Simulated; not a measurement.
## A trial form of Al₂GaP₃

Theory: DFT PBE, scalar-relativistic, plane waves, PAW. Cutoff 420 eV, Gaussian smearing, Γ-centred meshes. Cell and atoms relax first on a coarse mesh, the cell is then made exact in the group found at 0.06 to 0.08 Å, and last on a converged mesh; the steps can't lower the symmetry of their start. No spin polarisation.

The guess for Al₂GaP₃ was proposed by analogy with related compounds (Cc, No. 9). Its size is a guess.

```yaml
crystal:
  lattice:
    - [3.34500, -5.79000, 0.00000]
    - [3.34500, 5.79000, 0.00000]
    - [-2.22987, 0.00000, 6.30744]
  atoms:
    - { symbol: Al, position: [0.41670, 0.58330, 0.00000] }
    - { symbol: Al, position: [0.75000, 0.25000, 0.00000] }
    - { symbol: Al, position: [0.58330, 0.41670, 0.50000] }
    - { symbol: Al, position: [0.25000, 0.75000, 0.50000] }
    - { symbol: Ga, position: [0.08330, 0.91670, 0.00000] }
    - { symbol: Ga, position: [0.91670, 0.08330, 0.50000] }
    - { symbol: P, position: [0.70830, 0.54170, 0.87500] }
    - { symbol: P, position: [0.04170, 0.20830, 0.87500] }
    - { symbol: P, position: [0.37500, 0.87500, 0.87500] }
    - { symbol: P, position: [0.54170, 0.70830, 0.37500] }
    - { symbol: P, position: [0.20830, 0.04170, 0.37500] }
    - { symbol: P, position: [0.87500, 0.37500, 0.37500] }
```

Energies over the elements count from the elements' standard structures at the same level, with no fitted energy shifts. The references include black phosphorus.

Problem. What does it relax into?

Solution. The symmetry stays Cc (No. 9). The volume per atom grows by 2.6 %, from 20.4 to 20.9 Å³. The shortest distance goes from 2.36 Å (Al–P and Ga–P) to 2.38 Å (Al–P). Conventional cell: a = 6.746 Å, b = 11.683 Å, c = 6.746 Å, β = 109.5°. Around Al on its first site lie 4 P at 2.38 Å; Al on its second site has 4 P at 2.38 Å; Ga has 4 P at 2.39 Å; around P on its first site lie 3 Al at 2.38 Å and 1 Ga at 2.39 Å; P on its second site is surrounded by 2 Al at 2.38 Å and 2 Ga at 2.39 Å; 1 more site not described.

```xyz
12
Lattice="3.3730 -5.8415 0.0000 3.3730 5.8415 0.0000 -2.2484 0.0000 6.3606" Properties=species:S:1:pos:R:3 pbc="T T T"
Al    1.1264    0.9734    6.3606
Al    1.1231   -2.9201    6.3604
Al    2.2506   -0.9734    3.1803
Al    2.2473    2.9201    3.1802
Ga    3.3728    4.8690    0.0009
Ga    2.2486   -4.8690    3.1812
P     2.2447   -0.9737    5.5633
P    -1.1218    0.9775    5.5695
P     2.2507    2.9176    5.5630
P     3.3689    0.9737    2.3830
P     0.0024   -0.9775    2.3892
P     3.3749   -2.9176    2.3827
```

Problem. Give its energy and gap.

Solution.

| Item | Value |
| --- | --- |
| Formation energy | −0.564 eV/atom |
| Gap on the 6×6×4 mesh of the 12-atom cell | 1.66 eV |

Whether it is stable depends on the other phases of the system, which aren't compared here.

The last run used Gaussian smearing of 0.02 eV. Kohn–Sham gaps at this level usually fall short of measured ones. The reference form of P is held partly by dispersion forces, which this level lacks. A structure relaxed within its symmetry needn't be a true minimum.

Of two of the runs behind this (PBE cell relaxation; inputs of 12 atoms), the shorter took 15 s of wall time and the longer 74 s, on 1 to 4 threads of AMD EPYC 9R45 (Zen 5) or Intel Xeon at 2.3 GHz. Launch command of the longer: `dft run input.yaml --threads 4 --pin off --max-ram 9216MiB --backend cpu --events-out ev --progress --plain --runs-dir out`. The hosts were shared with other jobs. The program was a development build.
